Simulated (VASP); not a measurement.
# Settings for C: nudged elastic band

C, defect, 15 atoms in the cell. PBE, nudged elastic band; PAW potentials C (PBE set). VASP 6.6.1.

Wanted: barrier within 0.02 eV.

Path: a C atom hops into a neighbouring C vacancy; Moving images: 3.

The series start from Cutoff ENCUT (eV): 400; k mesh: 4 × 4 × 4; SCF threshold EDIFF (eV): 1e-5; PREC: Normal; LREAL: no. Each series keeps the choices made before it, and each single choice may use up half of a tolerance. Times cover all steps of a run.

## Cutoff ENCUT (eV)

| Cutoff ENCUT (eV) | Barrier (eV) | Time (s) |
|---|---|---|
| 350 | 3.165 | 201 |
| 400 | 3.167 | 367 |
| 450 | 3.169 | 338 |
| 500 | 3.170 | 337 |
| 550 | 3.171 | 429 |
| 600 (reference) | 3.173 | 443 |

## k mesh

| k mesh | Barrier (eV) | Time (s) |
|---|---|---|
| 2 × 2 × 2 | 3.355 | 79 |
| 3 × 3 × 3 | 3.449 | 105 |
| 4 × 4 × 4 | 3.165 | 201 |
| 5 × 5 × 5 | 3.241 | 436 |
| 6 × 6 × 6 (reference) | 3.253 | 552 |

## SCF threshold EDIFF (eV)

| SCF threshold EDIFF (eV) | Barrier (eV) | Time (s) |
|---|---|---|
| 0.001 | 3.253 | 420 |
| 0.0001 | 3.253 | 493 |
| 1e-5 | 3.253 | 552 |
| 1e-6 (reference) | 3.253 | 696 |

## PREC

| PREC | Barrier (eV) | Time (s) |
|---|---|---|
| Normal | 3.253 | 420 |
| Accurate | 3.254 | 516 |

## LREAL

| LREAL | Barrier (eV) | Time (s) |
|---|---|---|
| no | 3.253 | 420 |
| Auto | 3.250 | 492 |

## Question

The rows run from the loosest to the tightest (no order: PREC, LREAL). For each series: choose the loosest value from which every tighter one stays within half of the tolerance; where there is no order, keep the first row unless others stay within half of the tolerance and take at least 30 % less time, and then take the fastest.

## Answer

- Cutoff ENCUT (eV): 350
- k mesh: 6 × 6 × 6, the tightest run, since the next looser one is off by more than half of the tolerance (convergence isn't shown beyond it)
- SCF threshold EDIFF (eV): 0.001
- PREC: Normal
- LREAL: no

## All choices together

| Input | Barrier (eV) | Time (s) |
|---|---|---|
| chosen settings | 3.253 | 420 |
| reference settings throughout | 3.263 | 1505 |

The chosen settings stay within the tolerance of the reference run, but the reference itself isn't shown to be converged in: k mesh.

## The input

INCAR.step1:
```
PREC = Normal ; ENCUT = 350
EDIFF = 0.001 ; ISMEAR = 0
SIGMA = 0.05 ; LREAL = F
LASPH = T ; NELM = 100
ALGO = Normal ; LWAVE = F
LCHARG = F ; ISYM = 0
IBRION = 2 ; NSW = 100
ISIF = 2 ; EDIFFG = -0.02
POTIM = 0.5 ; KPAR = 6
```

INCAR.step3:
```
PREC = Normal ; ENCUT = 350
EDIFF = 0.001 ; ISMEAR = 0
SIGMA = 0.05 ; LREAL = F
LASPH = T ; NELM = 100
ALGO = Normal ; LWAVE = F
LCHARG = F ; ISYM = 0
IBRION = 1 ; POTIM = 0.3
NSW = 200 ; EDIFFG = -0.05
SPRING = -5 ; IMAGES = 3
KPAR = 2
```

KPOINTS:
```
Automatic mesh
0
Gamma
  6 6 6
  0 0 0
```

00/POSCAR:
```
C
1.0
    0.0000000000      3.5667400000      3.5667400000
    3.5667400000      0.0000000000      3.5667400000
    3.5667400000      3.5667400000      0.0000000000
C
15
Direct
    0.3759152371      0.3759152672      0.8740773365
    0.3759152534      0.8740773295      0.3759152741
    0.3759179395      0.8740805723      0.8740804240
    0.8740773607      0.3759151160      0.3759152557
    0.8740804042      0.3759179929      0.8740804210
    0.8740804140      0.8740803711      0.3759179705
    0.8750000523      0.8750000172      0.8750000297
    0.2413815411      0.2413814777      0.2413815382
    0.2413657721      0.2413659411      0.7758963876
    0.2413657623      0.7758965408      0.2413658157
    0.2492843871      0.7502392048      0.7502391787
    0.7758965742      0.2413656917      0.2413657478
    0.7502391591      0.2492843312      0.7502391583
    0.7502391386      0.7502390576      0.2492843862
    0.7502410043      0.7502410888      0.7502410760
```

01/POSCAR:
```
C
1.0
    0.0000000000      3.5667400000      3.5667400000
    3.5667400000      0.0000000000      3.5667400000
    3.5667400000      3.5667400000      0.0000000000
C
15
Direct
    0.3757616095      0.3757616305      0.8657506366
    0.3757616197      0.8657506607      0.3757616425
    0.3737840104      0.8721673010      0.8721672112
    0.8657506185      0.3757615532      0.3757616311
    0.8721672033      0.3737840244      0.8721672069
    0.8721672179      0.8721671667      0.3737840263
    0.8728564490      0.8728564277      0.8728564309
    0.2748574072      0.2748573451      0.2748574013
    0.2412122023      0.2412123095      0.7675696160
    0.2412121974      0.7675697358      0.2412122341
    0.2471504626      0.7483259548      0.7483259307
    0.7675697641      0.2412121328      0.2412121834
    0.7483259149      0.2471504314      0.7483259089
    0.7483258953      0.7483258638      0.2471504707
    0.7480974280      0.7480974626      0.7480974696
```

02/POSCAR:
```
C
1.0
    0.0000000000      3.5667400000      3.5667400000
    3.5667400000      0.0000000000      3.5667400000
    3.5667400000      3.5667400000      0.0000000000
C
15
Direct
    0.3756079818      0.3756079938      0.8574239367
    0.3756079860      0.8574239918      0.3756080109
    0.3716500812      0.8702540297      0.8702539983
    0.8574238763      0.3756079904      0.3756080065
    0.8702540024      0.3716500559      0.8702539927
    0.8702540218      0.8702539624      0.3716500820
    0.8707128457      0.8707128382      0.8707128322
    0.3083332733      0.3083332125      0.3083332645
    0.2410586325      0.2410586779      0.7592428443
    0.2410586324      0.7592429308      0.2410586525
    0.2450165382      0.7464127049      0.7464126827
    0.7592429539      0.2410585738      0.2410586189
    0.7464126707      0.2450165316      0.7464126596
    0.7464126519      0.7464126699      0.2450165551
    0.7459538518      0.7459538363      0.7459538632
```

03/POSCAR:
```
C
1.0
    0.0000000000      3.5667400000      3.5667400000
    3.5667400000      0.0000000000      3.5667400000
    3.5667400000      3.5667400000      0.0000000000
C
15
Direct
    0.3754543542      0.3754543571      0.8490972368
    0.3754543523      0.8490973229      0.3754543793
    0.3695161521      0.8683407585      0.8683407855
    0.8490971340      0.3754544275      0.3754543818
    0.8683408015      0.3695160874      0.8683407786
    0.8683408257      0.8683407580      0.3695161377
    0.8685692424      0.8685692487      0.8685692334
    0.3418091395      0.3418090798      0.3418091277
    0.2409050628      0.2409050463      0.7509160726
    0.2409050675      0.7509161258      0.2409050710
    0.2428826137      0.7444994550      0.7444994346
    0.7509161438      0.2409050148      0.2409050545
    0.7444994265      0.2428826319      0.7444994103
    0.7444994086      0.7444994761      0.2428826395
    0.7438102755      0.7438102101      0.7438102568
```

04/POSCAR:
```
C
1.0
    0.0000000000      3.5667400000      3.5667400000
    3.5667400000      0.0000000000      3.5667400000
    3.5667400000      3.5667400000      0.0000000000
C
15
Direct
    0.3753007266      0.3753007204      0.8407705368
    0.3753007186      0.8407706540      0.3753007476
    0.3673822229      0.8664274872      0.8664275727
    0.8407703918      0.3753008647      0.3753007572
    0.8664276007      0.3673821190      0.8664275645
    0.8664276295      0.8664275537      0.3673821934
    0.8664256391      0.8664256593      0.8664256346
    0.3752850056      0.3752849472      0.3752849908
    0.2407514930      0.2407514147      0.7425893009
    0.2407515025      0.7425893208      0.2407514894
    0.2407486892      0.7425862050      0.7425861866
    0.7425893336      0.2407514558      0.2407514901
    0.7425861823      0.2407487321      0.7425861610
    0.7425861652      0.7425862822      0.2407487239
    0.7416666993      0.7416665839      0.7416666504
```

POSCAR.step1:
```
C
1.0
    0.0000000000      3.5667400000      3.5667400000
    3.5667400000      0.0000000000      3.5667400000
    3.5667400000      3.5667400000      0.0000000000
C
15
Direct
    0.3750000000      0.3750000000      0.8750000000
    0.3750000000      0.8750000000      0.3750000000
    0.3750000000      0.8750000000      0.8750000000
    0.8750000000      0.3750000000      0.3750000000
    0.8750000000      0.3750000000      0.8750000000
    0.8750000000      0.8750000000      0.3750000000
    0.8750000000      0.8750000000      0.8750000000
    0.2500000000      0.2500000000      0.2500000000
    0.2500000000      0.2500000000      0.7500000000
    0.2500000000      0.7500000000      0.2500000000
    0.2500000000      0.7500000000      0.7500000000
    0.7500000000      0.2500000000      0.2500000000
    0.7500000000      0.2500000000      0.7500000000
    0.7500000000      0.7500000000      0.2500000000
    0.7500000000      0.7500000000      0.7500000000
```

POSCAR.step2:
```
C
1.0
    0.0000000000      3.5667400000      3.5667400000
    3.5667400000      0.0000000000      3.5667400000
    3.5667400000      3.5667400000      0.0000000000
C
15
Direct
    0.3750000000      0.3750000000      0.8750000000
    0.3750000000      0.8750000000      0.3750000000
    0.3750000000      0.8750000000      0.8750000000
    0.8750000000      0.3750000000      0.3750000000
    0.8750000000      0.3750000000      0.8750000000
    0.8750000000      0.8750000000      0.3750000000
    0.8750000000      0.8750000000      0.8750000000
    0.3750000000      0.3750000000      0.3750000000
    0.2500000000      0.2500000000      0.7500000000
    0.2500000000      0.7500000000      0.2500000000
    0.2500000000      0.7500000000      0.7500000000
    0.7500000000      0.2500000000      0.2500000000
    0.7500000000      0.2500000000      0.7500000000
    0.7500000000      0.7500000000      0.2500000000
    0.7500000000      0.7500000000      0.7500000000
```

Commands (each step's output is kept before the next begins):
```
cat potpaw_PBE.64/C/POTCAR > POTCAR
cp INCAR.step1 INCAR
cp POSCAR.step1 POSCAR
mpirun -np 6 vasp_std > vasp.out
cp POSCAR.step2 POSCAR
mpirun -np 6 vasp_std > vasp.out
# 00 and 04 hold the relaxed ends, the second shifted as a whole so that the mean position stays; the images between are interpolated (pair-distance (IDPP))
cp INCAR.step3 INCAR
mpirun -np 6 vasp_std > vasp.out
```

Limits: the cell holds 15 atoms, so the vacancy or interstitial meets its own images and the barrier isn't that of a lone defect; the middle image stays on the straight, symmetric line between the sites; a way around it wasn't tried.

The chosen input took VASP 6.6.1 420 s on 6 cores (Intel Xeon Platinum 8259CL @ 2.50GHz (Skylake/Cascade Lake)), a shared host.
